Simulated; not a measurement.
The elements of this relaxed trial crystal are hidden behind letters.

```
lattice vectors (Å)
   4.4223    0.0000    0.0000
   0.0000    4.4223    0.0000
   0.0000    0.0000   18.7235
fractional positions
X 0.0000 0.0000 0.5000
Z 0.0000 0.0000 0.8326
Z 0.5000 0.5000 0.0000
Z 0.0000 0.0000 0.1674
Z 0.5000 0.5000 0.3346
Z 0.5000 0.5000 0.6654
Q 0.5000 0.0000 0.0837
Q 0.0000 0.5000 0.2510
Q 0.5000 0.0000 0.4184
Q 0.0000 0.5000 0.5816
Q 0.5000 0.0000 0.7490
Q 0.0000 0.5000 0.9163
```

Theory: DFT PBE, scalar-relativistic, plane waves, PAW. Plane waves to 420 eV, an 8×8×2 mesh through Γ for the 12-atom cell and 0.10 eV Gaussian smearing; no spin polarisation.

- Space group: P-4m2 (No. 115)
- Conventional cell: a = 4.422 Å, c = 18.724 Å
- Volume per atom: 30.51 Å³
- Density: 7.21 g/cm³
- Formation energy: −0.29 eV/atom
- Gap on the 8×8×2 mesh of the 12-atom cell: 0 eV (the bands meet within 0.015 eV)

Energies are uncorrected and count from the elements' standard states at the same level.

Question: X is a d-block element of period 5, Z is a d-block element of period 6 and Q is a p-block element of period 4. Which elements are they?

Answer: X = Cd, Z = Hg, Q = Se, so the formula is CdHg5Se6. Density times volume gives a mean mass of 7.21 × 30.51/1.6605 = 132.5 u per atom, and this set has 132.4 u. Around Cd lie 4 Se at 2.69 Å; Hg on a site of symmetry 2mm has 4 Se at 2.71 Å; Se on its first site has 4 Hg at 2.71 Å; 4 more sites not described. Other sets within the hints have nearly the same mass, so mass alone doesn't settle it; this one was computed.

Spin–orbit coupling, which can matter for Hg, is left out. A structure relaxed within its symmetry needn't be a true minimum.

Wall time of the runs with 12 atoms in the input, where recorded: PBE single point, 8.7 s; PBE cell relaxation (2 runs), 51 s to 7.1 min each. They ran on one thread of Intel Xeon Gold 6455B (Sapphire Rapids). Launch command: `dft run input.yaml --threads 1 --pin off --max-ram 2560MiB --backend cpu --events-out ev --progress --plain --runs-dir out`. This isn't a like-for-like benchmark. The hosts were shared, so the times are rough. The program was a development build.
